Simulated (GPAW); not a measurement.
CuO:

```
Cu O
1.0
     3.42205    0.00000    0.00000
     0.00000    3.42205    0.00000
     0.00000    0.00000    4.26046
Cu O
2 2
Cartesian
  0.0000 1.7110 0.0000
  1.7110 0.0000 2.1302
  0.0000 0.0000 1.0651
  0.0000 0.0000 3.1953
```

Measurements of this composition are mostly on another form, of space group No. 15.

Base run:

| Property | Result |
| --- | --- |
| Program | GPAW 26.7.0 |
| Functional | AM05 |
| Potentials or basis | PAW data sets generated in the run's folder for this functional |
| Cutoff | 800 eV |
| Basis | pw |
| k mesh | 6 × 6 × 5 |
| Occupations | fermi-dirac, width 0.05 eV |
| Spin | no spin polarisation |

Its results: pressure -6.9 GPa.

Problem. The run is repeated on the same cell with these changes: functional from AM05 to BLYP. What comes out?

Solution. Pressure 2.1 GPa.

BLYP binds less tightly than AM05, so the same cell stands under more pressure.

Caveats: with this Cu data set, volumes or pressures lay over 1.5 % or 2 GPa off other programs in two to four cells of ten; the run has no spin polarisation.

Wall time of the runs with 4 atoms in the input: AM05 band structure, 3.7 min; BLYP band structure, 3.7 min. They ran on one thread of Intel Xeon Platinum 8259CL (Skylake/Cascade Lake). Each time covers all that its run computed. The hosts were shared with other jobs.
